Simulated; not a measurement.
5 guesses for BiTe₅ and where they end

Theory: DFT PBE, scalar-relativistic, plane waves, PAW. Settings: cutoff 420 eV, Γ-centred meshes spaced at most about 0.3 Å⁻¹, and about 0.25 Å⁻¹ or finer for metals (2π included), Gaussian smearing. No spin polarisation in the final relaxations.

Each guess was relaxed in cell and atoms at zero pressure, within the symmetry of its start. Temperature and zero-point effects are left out. Coordination counts Te atoms around Bi (those within 1.25 times the shortest such distance or 1.15 times the sum of covalent radii; a plus sign parts nearer from farther groups; the shortest distance is added where it exceeds 1.18 times the sum of covalent radii).

```csv
guess,made from,start group,V start (Å³/atom),end group,V end (Å³/atom),coordination at the end,gap on mesh (eV),E over the lowest end (meV/atom)
1,ZrCu5 type,F-43m,34.1,F-43m,30.4,Bi 16 from 3.7 Å,0,367
2,random cell,P4/mmm,37.2,?,?,?,?,?
3,GdNi5 type,P6/mmm,35.0,P6/mmm (CaCu5),32.1,Bi 6+12 from 3.6 Å,0,331
4,Mg5Sn type,P-62m,41.0,P-62m,31.8,Bi 6+6,0,0
5,Hf5Pb type,P4/mmm,36.1,P4/mmm,29.4,Bi 8+2,0,100
```

Guess 2 as it starts:

```yaml
crystal:
  lattice:
    - [7.01477, 0.00000, 0.00000]
    - [0.00000, 7.01477, 0.00000]
    - [0.00000, 0.00000, 4.53509]
  atoms:
    - { symbol: Bi, position: [0.50000, 0.50000, 0.50000] }
    - { symbol: Te, position: [0.73912, 0.00000, 0.00000] }
    - { symbol: Te, position: [0.26088, 0.00000, 0.00000] }
    - { symbol: Te, position: [0.00000, 0.73912, 0.00000] }
    - { symbol: Te, position: [0.00000, 0.26088, 0.00000] }
    - { symbol: Te, position: [0.50000, 0.50000, 0.00000] }
```

Question: Predict the end of this guess and its energy over the lowest end.

Answer: It ends in space group P4/mmm (No. 123), with a = 7.285 Å, c = 5.894 Å, 52.1 Å³/atom and no gap. It lies 0.31 eV/atom over the lowest end, above guess 5 and below guess 3. Counting Te atoms around Bi, this end has Bi 2 and the lowest (guess 4) has Bi 6+6. This end holds Te–Te units of three or more atoms (shortest 2.80 Å); in the lowest (guess 4) the shortest Te–Te distance is 3.23 Å, near bonding range too.

Space group P4/mmm (No. 123). a = 7.285 Å, b = 7.285 Å, c = 5.894 Å, α = 90.00°, β = 90.00°, γ = 90.00°
```tsv
atom	site	symmetry	x	y	z
Bi	1d	4/mmm	0.5000	0.5000	0.5000
Te	4l	m2m.	0.7280	0.0000	0.0000
Te	1c	4/mmm	0.5000	0.5000	0.0000
```

Formation energies are uncorrected and refer to the elements' standard structures at the same level.

Question: Is the lowest end bound against the elements?

Answer: No: its formation energy is +0.13 eV/atom. It can't be a ground state, since the elements alone are lower.

No dispersion correction is applied, so the spacing and binding between layers, chains or molecules are poorly described (P4/mmm at 52.1 Å³/atom), and this can change margins and order among such cells. These runs have no spin–orbit coupling, which can matter for Bi and Te. In P-62m, P4/mmm at 29.4 Å³/atom, P4/mmm at 52.1 Å³/atom, P6/mmm, F-43m an odd number of electrons in the primitive cell allows no gap without spin; a larger cell or a magnetic state could open one. A magnetic state wasn't ruled out in cells without spin, among them P-62m, P4/mmm at 29.4 Å³/atom, P4/mmm at 52.1 Å³/atom, P6/mmm, F-43m. The reference form of Te is held partly by dispersion forces, which this level lacks. Cells relaxed within their symmetry can be saddle points. A lower structure may well exist outside this small set. Some structure types and database cells were kept out of the candidates from the start, so a known form may be missing.

None of the five ends offers a bound BiTe₅, and their energies don't follow density. The two ends with the most Te around Bi, guesses 1 and 3, have their nearest Bi–Te contacts at 3.7 and 3.6 Å, too long for normal bonds, and both lie high. Such intermetallic packings probably suit Bi and Te poorly, because both bond mainly through directional p orbitals.

Guess 2 fails in the opposite way. Its Te₄ squares, with edges of 2.80 Å, give Te two close neighbours, as in the element, but Bi keeps only two Te neighbours in a straight Bi–Te chain. This suggests that good Te–Te bonding can't make up for poorly bonded Bi.

The positive formation energy of even the lowest end fits the known chemistry: Bi₂Te₃ already meets the usual valences, and further Te gains little by entering a compound rather than forming its own chains. Against Bi₂Te₃ and Te, the real competitors, these cells should fare even worse than against the elements.

Cost: 5 of the runs behind this (PBE cell relaxation; inputs of 6 atoms) took 29 s to 2.5 min of wall time each (median 1.9 min), on one thread of Intel Xeon 6975P-C (Granite Rapids). Launch command: `dft run input.yaml --threads 1 --pin off --max-ram 2560MiB --backend cpu --events-out ev --progress --plain --runs-dir out`. The hosts were shared with other jobs. The program was a development build.
